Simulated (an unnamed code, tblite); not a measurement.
Al₃SbP₂: GFN1-xTB, run from Python

These are simulated results from tblite 0.8.0, not measurements. The cell was built from a prototype and was relaxed with r2SCAN in plane waves (unnamed code). It may be hypothetical. All runs are without spin polarisation.

The symmetry is I-4m2 (No. 119, tetragonal); conventional cell a = 4.035 Å, c = 17.113 Å, 23.22 Å³ an atom. P has 4 Al at 2.41 Å; Al has 4 P at 2.41 Å; Al has 2 P at 2.41 Å and 2 Sb at 2.60 Å; Sb has 4 Al at 2.60 Å.

tblite solves periodic systems at the zone centre alone, so the script builds a cluster of 3×3×1 conventional cells (108 atoms), which folds in a coarse mesh of k points.

Input script:

```python
import json
from ase import Atoms
from ase.build import make_supercell
from ase.units import Bohr, GPa, Hartree
from tblite.interface import Calculator

atoms = Atoms(['P', 'Al', 'P', 'Al', 'Sb', 'Al'],
              cell=[[-2.01760753, 2.01760753, 8.5563701], [2.01760753, -2.01760753, 8.5563701], [2.01760753, 2.01760753, -8.5563701]],
              scaled_positions=[[0.173325924, 0.173325924, 0.0], [0.75, 0.25, 0.5], [0.826674076, 0.826674076, 0.0], [0.403748101, 0.903748101, 0.5], [0.5, 0.5, 0.0], [0.096251899, 0.596251899, 0.5]],
              pbc=True)
cluster = make_supercell(atoms, [[0, 3, 3], [3, 0, 3], [1, 1, 0]])
calc = Calculator('GFN1-xTB', cluster.numbers, cluster.positions / Bohr, lattice=cluster.cell[:] / Bohr, periodic=cluster.pbc)
calc.set('temperature', 0.02 / Hartree)
calc.set('max-iter', 150)
res = calc.singlepoint()
levels = res.get('orbital-energies') * Hartree
nv = round(res.get('orbital-occupations').sum() / 2)
cells = len(cluster) // len(atoms)
out = {'energy_per_cell': res.get('energy') * Hartree / cells, 'homo': levels[nv - 1], 'lumo': levels[nv],
       'stress': (-res.get('virial') * Hartree / cluster.get_volume() / GPa).tolist(), 'charges': res.get('charges')[:len(atoms)].tolist(), 'electrons': 2 * nv / cells}
json.dump(out, open('results.json', 'w'))
for key, value in out.items():
    print(key, value)
```

Command: `python run.py`.

Output:

```
------------------------------------------------------------
  cycle        total energy    energy error   density error
------------------------------------------------------------
      1     -209.1214543914  -2.0916895E+02   4.5724413E-01
      2     -166.0428240303   4.3078630E+01   5.9253362E-01
      3     -194.3450643531  -2.8302240E+01   4.5995437E-01
      4     -213.6847187929  -1.9339654E+01   1.6264859E-01
      5     -213.5065738266   1.7814497E-01   1.0561250E-01
      6     -213.8351667035  -3.2859288E-01   8.0593032E-02
      7     -213.9800341092  -1.4486741E-01   4.1077517E-02
      8     -213.9739371905   6.0969188E-03   4.2895072E-02
      9     -213.9696728276   4.2643629E-03   4.9557330E-02
     10     -213.9884138335  -1.8741006E-02   1.2466892E-02
     11     -214.0017899877  -1.3376154E-02   5.5350376E-03
     12     -214.0019153031  -1.2531533E-04   3.3547925E-03
     13     -214.0024188145  -5.0351138E-04   1.2237237E-03
     14     -214.0024428903  -2.4075827E-05   9.0181809E-04
     15     -214.0024610732  -1.8182869E-05   5.6747409E-04
     16     -214.0024722621  -1.1188959E-05   1.9049343E-04
     17     -214.0024731490  -8.8685260E-07   1.1868157E-04
     18     -214.0024739074  -7.5845705E-07   1.9501689E-05
------------------------------------------------------------

energy_per_cell -323.51688487024273
homo -8.6116799223342
lumo -8.61167991941096
stress [[0.18056896733508945, -1.0496329559167872e-07, 1.1584958708259063e-07], [-1.0496329558956394e-07, 0.18056933544383855, -2.45594046493573e-07], [1.1584958708219767e-07, -2.455940465883282e-07, -2.4601634810929265]]
charges [-0.13794316196174944, 0.1683724068413563, -0.13796280857567086, -0.03883949998840691, 0.1851522621075431, -0.03882756742261517]
electrons 24.0
```

The cycle table is in hartree for the whole cluster, and the lines after it are in eV (the energy for one cell). The printed stress is in GPa and positive in compression, and the pressure is its mean diagonal.

GFN1-xTB gives no gap at the points read. On the same cell, plane-wave PBE (unnamed code, 10×10×10 k points and the special points) gives a gap of 1.05 eV and r2SCAN a gap of 1.33 eV; on shared hosts these took about 58 and 110 core-seconds on the 6-atom cell. Spin-orbit coupling, left out in all these runs, can cut or reorder the gap by tenths of an eV, up to about 1 eV with Pb or Bi. This method closes a gap that PBE finds, a failure in kind.

The pressure on this cell is -0.7 GPa (positive in compression).

xTB was fitted mostly to molecules, and a small cluster samples few k points, so gaps, pressures and kinks along a curve can be far from a solid's.

No spin-orbit coupling is included; it can move band edges with weight on the heavy atoms by tenths of an eV.
